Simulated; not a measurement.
Structure types of CaF₂ were relaxed at one common pressure (all-electron LAPW under PBE, scalar-relativistic, no spin polarisation, zero temperature). They take these volumes:

| type | space group | V (Å³/atom) |
| --- | --- | --- |
| fluorite | Fm-3m | 12.59 |
| Ni2In | P6_3/mmc | 11.24 |
| rutile | P4_2/mnm | 14.50 |

Problem. At about which pressure, and is the densest type also the lowest in enthalpy?

Solution. 10 GPa. The densest is Ni2In, and it is 127 meV/atom above fluorite: its gain in pV doesn't pay for its higher energy here.

Time and hardware: 3 timed runs behind this (inputs of 3 to 6 atoms) took 25 to 59 s of wall time each, on 2 threads of Intel Xeon at 2.5 GHz (Skylake/Cascade Lake). The hosts were shared, and the program was a development build.
